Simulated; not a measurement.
# SnTe: how well frozen cores do

Does the method matter for SnTe? The same cell, functional and mesh are run with all-electron LAPW, PAW with frozen cores and datasets made for this crystal.

Method: DFT PBE, scalar-relativistic.

### Step 1. The structure to begin with

Symmetry: Fm-3m, No. 225, cubic system. The conventional cell has a = 6.313 Å, b = 6.313 Å, c = 6.313 Å, α = 90.00°, β = 90.00°, γ = 90.00°. Sn (site symmetry m-3m) is surrounded by 6 Te at 3.16 Å. Te (site symmetry m-3m) has 6 Sn at 3.16 Å as nearest neighbours.

Coordinates:

```xyz
2
Lattice="0.0000 3.1565 3.1565 3.1565 0.0000 3.1565 3.1565 3.1565 0.0000" Properties=species:S:1:pos:R:3 pbc="T T T"
Sn    0.0000    0.0000    0.0000
Te    3.1565    3.1565    3.1565
```

The structure is an experimental refinement, used without relaxation.

Atoms are numbered in the order of the input: Sn1, Te2.

### Step 2. All-electron LAPW

Contents of input.yaml:

```yaml
crystal:
  lattice:
    - [0.0, 3.1565, 3.1565]
    - [3.1565, 0.0, 3.1565]
    - [3.1565, 3.1565, 0.0]
  atoms:
    - { symbol: Sn, position: [0.0, 0.0, 0.0] }
    - { symbol: Te, position: [0.5, 0.5, 0.5] }
kpoints:
  mp_grid: { grid: [11, 11, 11] }
  band_path:
    path:
      - [0.0, 0.0, 0.0]
      - [0.5, 0.0, 0.5]
      - [0.625, 0.25, 0.625]
      - [0.375, 0.375, 0.75]
      - [0.0, 0.0, 0.0]
      - [0.5, 0.5, 0.5]
      - [0.5, 0.25, 0.75]
      - [0.5, 0.0, 0.5]
    npoints: 14
scf:
  occupations: { method: fermi_dirac, width: 0.08 }
hamiltonian:
  xc: pbe
  pseudopotentials: { kind: all_electron, lapw: { basis_error: 0.00025 } }
output:
  forces: true
  stress: true
  eigenvalues: true
  fatbands: true
  populations: true
  dos: { projected: true, de: 0.2, e_range: [-14, 8] }
```

Run with:

```console
dft run input.yaml --threads 1 --pin off --max-ram 3072MiB --backend cpu --events-out ev --progress --plain --runs-dir out
```

### Step 3. PAW with frozen cores

Edit input.yaml of step 2 so:

```diff
@@ -25,3 +25,3 @@
   xc: pbe
-  pseudopotentials: { kind: all_electron, lapw: { basis_error: 0.00025 } }
+  pseudopotentials: { kind: paw }
 output:
@@ -30,4 +30,9 @@
   eigenvalues: true
-  fatbands: true
+  efg: { contact_densities: true }
   populations: true
+  bader: true
   dos: { projected: true, de: 0.2, e_range: [-14, 8] }
+  write_density: true
+  write_potential: true
+  elf: true
+  volumetric_format: npy
```

### Step 4. Datasets made for this crystal

Edit input.yaml of step 3 so:

```diff
@@ -20,3 +20,3 @@
       - [0.5, 0.0, 0.5]
-    npoints: 14
+    npoints: 8
 scf:
@@ -25,3 +25,3 @@
   xc: pbe
-  pseudopotentials: { kind: paw }
+  pseudopotentials: { kind: all_electron, datasets: crystal }
 output:
@@ -31,8 +31 @@
   efg: { contact_densities: true }
-  populations: true
-  bader: true
-  dos: { projected: true, de: 0.2, e_range: [-14, 8] }
-  write_density: true
-  write_potential: true
-  elf: true
-  volumetric_format: npy
```

(Steps that only read results are left out.)

**Question.** What will these runs give? Wanted: pressure; gap; Bader charges; highest ELF.

As calculated:

| quantity | value |
| --- | --- |
| pressure | LAPW 2.03, PAW 2.03, crystal datasets 2.03 GPa |
| gap (LAPW) | 0.08 eV, direct at L |
| Bader charges (PAW) | Sn1 +0.64, Te2 -0.64 e |
| highest ELF (PAW) | 0.64, 1.26 Å from Te |

What this shows: At this geometry the cell is under compression of 2.0 GPa, so it would expand if let go. A gap opens: 0.08 eV, direct at L. Spin-orbit coupling is left out, though the cell holds Te; it can shift such gaps by tenths of an eV. Against the measured gap of SnTe, 0.18 eV (direct; 300 K; a printed reference work, textbook), the calculated 0.08 eV is off by -56.9 %. Semilocal functionals fall short of gaps. The calculation has no temperature and no excitons, and leaves out spin-orbit coupling. Te 5p states make 57 % of the projected weight in the top eV of the valence band. The projection holds only the free atom's occupied shells (Sn 5s, Sn 5p, Te 5s, Te 5p in this range). PAW lies less than 0.01 GPa from LAPW in pressure and less than 0.01 eV in the gap. LAPW took about 2.7 times as long as PAW (43 s against 16 s, on a shared host and with the outputs that each input asks for).

**Sources of the measured values.**

A printed reference work, textbook reports, for a bulk crystal of SnTe at 300 K: band gap 0.18 eV (direct).

Hardware for the timed run behind this: one thread of Arm Neoverse V1. The machine was shared with other jobs. The program was a development build.
